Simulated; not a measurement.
Input and command of a calculation (plane waves; scalar-relativistic PAW potentials unless the input names others):

```yaml
crystal:
  lattice:
    - [4.9535459868, 0.0, 0.0]
    - [-2.4767729934, 4.2898966633, 0.0]
    - [0.0, 0.0, 2.8621532516]
  atoms:
    - { symbol: Zr, position: [0.3333333333, 0.6666666667, 0.5] }
    - { symbol: Zr, position: [0.6666666667, 0.3333333333, 0.5] }
    - { symbol: Au, position: [0.0, 0.0, 0.0] }
basis:
  ecutwfc: 420
kpoints:
  mp_grid: { grid: [12, 12, 16] }
hamiltonian:
  xc: pbe
scf:
  max_iter: 75
output:
  forces: true
  eigenvalues: true
  stress: true
```

```bash
dft run input.yaml --threads 1 --pin off --max-ram 2560MiB --backend cpu --events-out ev --progress --plain --runs-dir out
```

What will the program do with this input?

The program refuses it, because of no occupation method (scf.occupations: {"method": "gaussian", "width": 0.1} → not typed). With the sound run's settings it is accepted.

Abridged log:
```
Error: YAML parse error: `scf.occupations.method` is required: fixed only where the cell keeps a band gap throughout the run, explicit beside scf.occupations.values (under evaluate: without them), else a smearing such as fermi_dirac (scf.occupations.width is optional; its entry in the input reference gives the default)
```